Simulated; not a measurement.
All numbers below come from DFT PBE, scalar-relativistic, plane waves, PAW. Settings: cutoff 420 eV, Γ-centred meshes spaced at most about 0.3 Å⁻¹, and about 0.25 Å⁻¹ or finer for metals (2π included), Gaussian smearing. No spin polarisation.

All energies are static (0 K, no zero-point motion).

Compare these two cells of AlIn₇, each relaxed at this level.

A. Space group Fm-3m (No. 225), cubic, a = 9.439 Å. Al is surrounded by 12 In at 3.34 Å; In on a site of symmetry mmm has 10 In at 3.34 Å and 2 Al at 3.34 Å; In on a site of symmetry m-3m has 12 In at 3.34 Å.

B. Space group Im-3m (No. 229), cubic, a = 7.523 Å. Al has 8 In at 3.26 Å and 6 In at 3.76 Å; In on a site of symmetry -3m is surrounded by 2 Al at 3.26 Å, 6 In at 3.26 Å and 6 In at 3.76 Å; In on a site of symmetry 4/mmm has 8 In at 3.26 Å, 2 Al at 3.76 Å and 4 In at 3.76 Å.

Task: Which is lower in energy, and by how much?

Result: A is lower, by 16 meV/atom. A has Al and In ordered on fcc sites, space group Fm-3m (No. 225), 26.3 Å³/atom and no gap on its mesh; B has Al and In ordered on bcc sites, space group Im-3m (No. 229), 26.6 Å³/atom and no gap. Counting all near atoms (those within 1.25 times the shortest distance at each site; a plus sign parts nearer from farther groups), A has Al 12, In 12 and B has Al 8+6, In 8+6. Even the lower one lies +0.07 eV/atom against the reference forms of the elements (uncorrected), so neither is stable at this level. Both come from invented guesses. The lowest form computed isn't among them: it has Al and In ordered on fcc sites, space group P4/nmm (No. 129), 26.1 Å³/atom and lies 38 meV/atom below the best shown.

The k mesh leaves some 4 meV/atom of noise in the energy of each metallic cell. Cells relaxed within their symmetry can be saddle points. Some types were kept out of the candidates beforehand, so the set may lack a known form.
